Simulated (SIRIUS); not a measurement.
CuO:

```
Cu O
1.0
     2.83633    0.00000    0.00000
    -1.41816    2.45633    0.00000
     0.00000    0.00000    2.76811
Cu O
1 1
Cartesian
  0.0000 0.0000 0.0000
  1.4182 0.8188 1.3841
```

Measurements of this composition are mostly on another form, of space group No. 15.

- Program: SIRIUS 7.12.0
- Task: relaxation of cell and atoms
- Functional: PBE
- Potentials or basis: PseudoDojo 0.4.1 PBE standard (scalar relativistic)
- Cutoff: 1254 eV
- Density cutoff: 5016 eV
- k mesh: 5 × 5 × 4
- Occupations: fermi-dirac, width 0.05 eV
- Spin: no spin polarisation

At the start: pressure -0.7 GPa; volume 9.64 Å³/atom.

Task: Where does the relaxation end?

Result: Over 5 steps the energy falls by 12.3 meV/atom and the volume is 9.69 Å³/atom (+0.5 %); space group P-6m2 (No. 187, to 0.05 Å).

Step by step:
```csv
step,energy change (eV),largest force (eV/Å),pressure (GPa),volume (Å³)
1,0.0000,0.0000,-0.75,19.29
2,-0.0043,0.0000,-0.46,19.27
3,-0.0231,0.0000,1.90,19.15
4,-0.0236,0.0000,1.53,19.19
5,-0.0245,0.0000,0.02,19.37
```

Final structure:
```xyz
2
Lattice="2.8926 0.0000 0.0000 -1.4463 2.5051 0.0000 0.0000 0.0000 2.6737" Properties=species:S:1:pos:R:3 pbc="T T T"
Cu    0.0000    0.0000    0.0000
O     1.4463    0.8350    1.3369
```

Caveat: the k mesh is coarse (spacing up to 0.57 Å⁻¹), so the values aren't converged; an odd number of electrons without spin polarisation forces a metal; a magnetic or distorted state may lie lower; the run has no spin polarisation.

The PBE cell relaxation behind this (2 atoms in its input) took 20 s of wall time on 4 threads of Intel Xeon 6975P-C (Granite Rapids). The host was shared with other jobs.
